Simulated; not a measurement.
All numbers below come from an electronic-structure code, DFT PBE, scalar-relativistic, plane waves, PAW. Settings: cutoff 420 eV, Γ-centred meshes spaced at most about 0.3 Å⁻¹, and about 0.25 Å⁻¹ or finer for metals (2π included), Gaussian smearing. No spin polarisation in the final relaxations.

Temperature and zero-point effects are left out. All come from trial cells, and lower structures may exist.

Question: Order these relaxed structures of Ga2GeO2 by energy, lowest first, with the energy over the lowest of them.
A.

```xyz
5
Lattice="3.1807 0.0000 0.0000 -1.5904 2.7546 0.0000 0.0000 0.0000 8.6570" Properties=species:S:1:pos:R:3 pbc="T T T"
Ga    1.5904    0.9182    1.4503
Ga    0.0000    1.8364    7.2068
Ge    0.0000    0.0000    4.3285
O     0.0000    1.8364    2.8287
O     1.5904    0.9182    5.8283
```

B.

```xyz
10
Lattice="5.6263 0.0000 0.0000 0.0000 5.6263 0.0000 0.0000 0.0000 4.5287" Properties=species:S:1:pos:R:3 pbc="T T T"
Ga    2.8132    1.3016    0.0000
Ga    2.8132    4.3247    0.0000
Ga    4.3247    2.8132    2.2644
Ga    1.3016    2.8132    2.2644
Ge    0.0000    0.0000    3.3965
Ge    0.0000    0.0000    1.1322
O     1.5192    2.8132    0.0000
O     4.1071    2.8132    0.0000
O     2.8132    1.5192    2.2644
O     2.8132    4.1071    2.2644
```

C.

```xyz
5
Lattice="4.3557 0.0000 0.0000 -2.1778 3.7721 0.0000 0.0000 0.0000 6.7369" Properties=species:S:1:pos:R:3 pbc="T T T"
Ga    0.0000    2.5147    3.3684
Ga    2.1778    1.2574    3.3684
Ge    0.0000    0.0000    0.0000
O     0.0000    0.0000    4.9836
O     0.0000    0.0000    1.7532
```

D.

```xyz
5
Lattice="3.1029 0.0000 0.0000 -1.5515 2.6872 0.0000 0.0000 0.0000 8.9879" Properties=species:S:1:pos:R:3 pbc="T T T"
Ga    1.5515    0.8957    2.2564
Ga    0.0000    1.7915    6.7315
Ge    0.0000    0.0000    0.0000
O     1.5515    0.8957    5.9976
O     0.0000    1.7915    2.9903
```

Answer: D (0 meV/atom), B (290 meV/atom), A (358 meV/atom), C (827 meV/atom). Forms: D P-3m1; B P4_2/mmc; A P-3m1; C P6/mmm. B holds Ge–Ge chains (shortest 2.26 Å) (bonds between like non-metal atoms; other contacts aren't counted).

No dispersion correction is applied, so the spacing and binding between layers, chains or molecules are poorly described (P-3m1 at 15.0 Å³/atom, P-3m1 at 15.2 Å³/atom, P6/mmm), and this can change margins and order among such cells. Cells relaxed within their symmetry can be saddle points. Some structure types and database cells were kept out of the candidates from the start, so a known form may be missing.

Run times: 4 of the runs behind this (PBE cell relaxation; inputs of 5 to 10 atoms) took 2.1 to 11 min of wall time each, on one thread of Intel Xeon at 2.5 GHz (Skylake/Cascade Lake). Launch command: `dft run input.yaml --threads 1 --pin off --max-ram 2560MiB --backend cpu --events-out ev --progress --plain --runs-dir out`. The hosts were shared, so the times are rough. The program was a development build.
